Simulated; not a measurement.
## CsGdS2: what disorder changes

Level of theory: PBEsol, collinear spin, scalar-relativistic; plane waves to 420 eV (PAW set soft_2). The crystal was solved on a k mesh of 9×9×9 points, the disordered cell on 2×2×2.

The crystal, relaxed (space group 166):

```cif
data_structure
_symmetry_space_group_name_H-M 'R-3m:H'
_symmetry_Int_Tables_number 166
_cell_length_a 4.0815
_cell_length_b 4.0815
_cell_length_c 23.7711
_cell_angle_alpha 90.000
_cell_angle_beta 90.000
_cell_angle_gamma 120.000
_cell_volume 342.94
loop_
_atom_site_label
_atom_site_type_symbol
_atom_site_symmetry_multiplicity
_atom_site_Wyckoff_symbol
_atom_site_fract_x
_atom_site_fract_y
_atom_site_fract_z
_atom_site_occupancy
Cs1 Cs 3 b 0.66667 0.33333 0.83333 1
Gd1 Gd 3 a 0.00000 0.00000 0.00000 1
S1 S 6 c 0.33333 0.66667 0.93857 1
```

16 atoms were packed at random into a cubic cell of 22 % more volume than the crystal, run there for 720 fs with a thermostat set to 2530 K, cooled for 720 fs (to 330 K at the end) and relaxed with the volume free. That is too short for the atoms to find their places (mean square shift in the hot run: Cs 0.7, Gd 0.6, S 1.2 Å²), so the result is one frozen random packing, not an equilibrated glass.

What does the disorder change?



| neighbours | within (Å) | crystal, mean (range) | disordered, mean (range) | mean distance, crystal (Å) | mean distance, disordered (Å) |
| --- | --- | --- | --- | --- | --- |
| S around Gd | 3.60 | 6.0 | 5.0 | 2.77 | 2.72 |
| S around Cs | 4.47 | 6.0 | 5.5 (5 to 6) | 3.44 | 3.49 |

The disordered cell lies 0.23 eV an atom above the crystal and takes 22 % more volume. That lies within a few per cent of the volume it was packed at and isn't the density of an equilibrated glass. Its gap on the mesh is 1.68 eV, against 1.77 eV in the crystal. Bader charges: Cs 0.73 to 0.80 e, Gd 1.74 to 1.78 e, S -1.29 to -1.22 e.

The disordered cell:

```
CsGdS2 disordered
1.0
     8.2314    0.0000    0.0000
     0.0000    8.2314    0.0000
     0.0000    0.0000    8.2314
Cs Gd S
4 4 8
Direct
  0.1648 0.2707 0.3615
  0.1401 0.8011 0.9967
  0.0686 0.3150 0.8826
  0.6487 0.8398 0.1076
  0.9456 0.6415 0.4923
  0.5381 0.4889 0.7474
  0.6491 0.3359 0.1857
  0.7046 0.0524 0.5858
  0.2375 0.5702 0.6305
  0.9078 0.5342 0.1823
  0.6557 0.1958 0.8854
  0.4188 0.5070 0.0543
  0.7530 0.3747 0.5202
  0.9416 0.9477 0.4019
  0.7367 0.7456 0.7284
  0.4999 0.0980 0.3561
```

Caveats: Gd without a U keeps its half-filled shell, but its 4f levels lie too near the Fermi level; open f or d shells may hold a state above the lowest; relaxed at the zone centre alone, so forces of up to 0.4 eV/Å are left on the mesh used here; the cell was held cubic, which leaves uneven stresses of up to 0.8 GPa; one small cell; the crystal itself isn't shown to be the stable phase.

Wall times, where recorded: PBEsol cell relaxation (3 runs, 4 to 16 atoms), 11 to 63 s each; PBEsol single point (16 atoms), 42 s; PBEsol dynamics run (2 runs, 16 atoms), 9.3 to 10 min each. They ran on 8 threads of Arm Neoverse V1. Launch command: `dft run input.yaml --threads 8 --pin off --max-ram 14336MiB --backend cpu --events-out ev --progress --plain --runs-dir out`. Each time covers all that its run computed. The hosts were shared with other jobs. The program was a development build.
